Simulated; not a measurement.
Below is a relaxed structure of TiMo. The cell was found from a structure generator's guess, not taken from experiment.

Computed with DFT PBE, scalar-relativistic, plane waves, PAW. Cutoff 420 eV, Γ-centred mesh, Gaussian smearing, no spin polarisation.

```yaml
crystal:
  lattice:
    - [0.00000, 3.17584, 3.17584]
    - [3.17584, 0.00000, 3.17584]
    - [3.17584, 3.17584, 0.00000]
  atoms:
    - { symbol: Ti, position: [0.00000, 0.00000, 0.00000] }
    - { symbol: Ti, position: [0.25000, 0.25000, 0.25000] }
    - { symbol: Mo, position: [0.50000, 0.50000, 0.50000] }
    - { symbol: Mo, position: [0.75000, 0.75000, 0.75000] }
```

Energies over the elements count from the elements' standard structures at the same level, with no fitted energy shifts.

(1) Find its symmetry and describe it.

(2) What is its formation energy per atom?

(3) Is it a metal?

Answers

(1) Fd-3m (No. 227), the NaTl (B32) type. Conventional cell: a = 6.352 Å. Ti is surrounded by 4 Mo at 2.75 Å, 4 Ti at 2.75 Å and 6 Mo at 3.18 Å; Mo is surrounded by 4 Mo at 2.75 Å, 4 Ti at 2.75 Å and 6 Ti at 3.18 Å.

(2) −0.06 eV/atom.

(3) Yes, bands cross the Fermi level on the 10×10×10 mesh.

The last run used a 10×10×10 mesh for its 4-atom cell and Gaussian smearing of 0.10 eV. A structure relaxed within its symmetry needn't be a true minimum. Another cell of the same search, in Cmmm, lies 13 meV/atom lower, so this cell isn't the stable form at this level.

Wall times, where recorded: PBE single point (4 atoms), 12 s; PBE cell relaxation (3 runs, 2 to 4 atoms), 7.5 s to 2 min each. They ran on one thread of Arm Neoverse V1. Launch command: `dft run input.yaml --threads 1 --pin off --max-ram 2560MiB --backend cpu --events-out ev --progress --plain --runs-dir out`. Each time covers all that its run computed. The hosts were shared, and the program was a development build.
